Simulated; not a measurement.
All numbers below come from DFT PBE, scalar-relativistic, plane waves, PAW. All cells share a 420 eV cutoff and Γ-centred k meshes spaced at most about 0.3 Å⁻¹ (about 0.25 or finer for metals, 2π included). No spin polarisation.

Each guess is relaxed in cell and atoms at zero pressure, on a coarse mesh first where it starts far from rest and then on a converged one. The steps can't lower the symmetry of the start, but it can rise. Energies are static (0 K, no zero-point motion).

Two unrelaxed guesses for HfMg3Cu:

A.

Space group P4/mmm (No. 123). a = 4.240 Å, b = 4.240 Å, c = 5.380 Å, α = 90.00°, β = 90.00°, γ = 90.00°
| atom | site | symmetry | x | y | z |
| --- | --- | --- | --- | --- | --- |
| Mg | 1d | 4/mmm | 0.5000 | 0.5000 | 0.5000 |
| Mg | 2g | 4mm | 0.0000 | 0.0000 | 0.3169 |
| Hf | 1c | 4/mmm | 0.5000 | 0.5000 | 0.0000 |
| Cu | 1a | 4/mmm | 0.0000 | 0.0000 | 0.0000 |

B.

Space group Pm-3m (No. 221). a = 4.072 Å, b = 4.072 Å, c = 4.072 Å, α = 90.00°, β = 90.00°, γ = 90.00°
| atom | site | symmetry | x | y | z |
| --- | --- | --- | --- | --- | --- |
| Mg | 3d | 4/mm.m | 0.5000 | 0.0000 | 0.0000 |
| Hf | 1b | m-3m | 0.5000 | 0.5000 | 0.5000 |
| Cu | 1a | m-3m | 0.0000 | 0.0000 | 0.0000 |

Question: Do they relax into the same structure? If not, which is lower?

Answer: No. A ends lower, by 190 meV/atom. A: P4/mmm at 19.3 Å³/atom → P4/mmm at 22.3 Å³/atom; B: Pm-3m at 13.5 Å³/atom → Pm-3m (antiperovskite type) at 21.5 Å³/atom. Counting all near atoms (those within 1.25 times the shortest distance at each site; a plus sign parts nearer from farther groups; a slash parts the counts of unlike sites), the end of A has Hf 4, Mg 1+4/8+4, Cu 6 and the end of B has Hf 12+8, Mg 2, Cu 6. End of A. Conventional cell: a = 3.644 Å, c = 8.387 Å. Mg on a site of symmetry 4/mmm has 8 Mg at 3.09 Å and 4 Mg at 3.64 Å; Hf is surrounded by 4 Cu at 2.58 Å, 8 Mg at 3.58 Å and 4 Hf at 3.64 Å; Cu is surrounded by 2 Mg at 2.48 Å and 4 Hf at 2.58 Å; 1 more site not described. End of B. Conventional cell: a = 4.754 Å. Mg has 2 Cu at 2.38 Å, 4 Hf at 3.36 Å and 8 Mg at 3.36 Å; around Hf lie 12 Mg at 3.36 Å; Cu is surrounded by 6 Mg at 2.38 Å.

Ends held by symmetry can be saddle points. Even the lowest of the cells shown lies +0.24 eV/atom against the elements. These runs have no spin–orbit coupling, which can matter for Hf. Some types were kept out of the candidates beforehand, so the set may lack a known form.
